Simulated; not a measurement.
Theory: DFT PBE, scalar-relativistic, plane waves, PAW. Settings: cutoff 420 eV, Γ-centred meshes spaced at most about 0.3 Å⁻¹, and about 0.25 Å⁻¹ or finer for metals (2π included), Gaussian smearing. No spin polarisation in the final relaxations.

All energies are static (0 K, no zero-point motion).

Compare these two cells of Ga2As, each relaxed at this level.

A.

```yaml
crystal:
  lattice:
    - [4.37283, 0.00000, 0.00000]
    - [-2.18641, 3.78698, 0.00000]
    - [0.00000, 0.00000, 4.03272]
  atoms:
    - { symbol: Ga, position: [0.66667, 0.33333, 0.00000] }
    - { symbol: Ga, position: [0.33333, 0.66667, 0.50000] }
    - { symbol: As, position: [0.00000, 0.00000, 0.50000] }
```

B.

```yaml
crystal:
  lattice:
    - [0.00000, 3.89979, 3.89979]
    - [3.89979, 0.00000, 3.89979]
    - [3.89979, 3.89979, 0.00000]
  atoms:
    - { symbol: Ga, position: [0.62500, 0.62500, 0.62500] }
    - { symbol: Ga, position: [0.12500, 0.62500, 0.62500] }
    - { symbol: Ga, position: [0.62500, 0.62500, 0.12500] }
    - { symbol: Ga, position: [0.62500, 0.12500, 0.62500] }
    - { symbol: As, position: [0.00000, 0.00000, 0.00000] }
    - { symbol: As, position: [0.25000, 0.25000, 0.25000] }
```

Problem. Which would you expect to be lower, and how large is the difference?

Solution. A is lower, by 146 meV/atom. A has space group P-6m2 (No. 187), 22.3 Å³/atom and no gap on its mesh; B has the cubic Laves (C15) type, space group Fd-3m (No. 227), 19.8 Å³/atom and no gap. Counting As atoms around Ga (those within 1.25 times the shortest such distance or 1.15 times the sum of covalent radii; the shortest distance is added where it is long for a bond; a slash parts the counts of unlike sites), A has Ga 3/6 from 3.2 Å and B has Ga 6 from 3.2 Å. The lower one is the more open, so pressure narrows the difference. Even the lower one lies +0.15 eV/atom against the reference forms of the elements (uncorrected), so neither is stable at this level. In A, Ga on its first site is surrounded by 6 As at 3.23 Å and 6 Ga at 3.23 Å; around Ga on its second site lie 3 As at 2.52 Å and 6 Ga at 3.23 Å; around As lie 3 Ga at 2.52 Å and 6 Ga at 3.23 Å. In B, Ga is surrounded by 6 Ga at 2.76 Å and 6 As at 3.23 Å; As is surrounded by 12 Ga at 3.23 Å and 4 As at 3.38 Å. Both come from invented guesses. A third cell relaxed alike, in C2/m, lies 180 meV/atom below the lower of the two.

In P-6m2 an odd number of electrons in the primitive cell allows no gap without spin; a larger cell or a magnetic state could open one. A magnetic state wasn't ruled out in cells without spin, among them P-6m2. Cells relaxed within their symmetry can be saddle points; a later kick test found a lower structure for Ga2As P-6m2.

Run times: 3 of the runs behind this (PBE cell relaxation; inputs of 3 to 6 atoms) took 15 s to 2.6 min of wall time each, on one thread of AMD EPYC 9R45 (Zen 5). Launch command: `dft run input.yaml --threads 1 --pin off --max-ram 2560MiB --backend cpu --events-out ev --progress --plain --runs-dir out`. The hosts were shared, so the times are rough. The program was a development build.
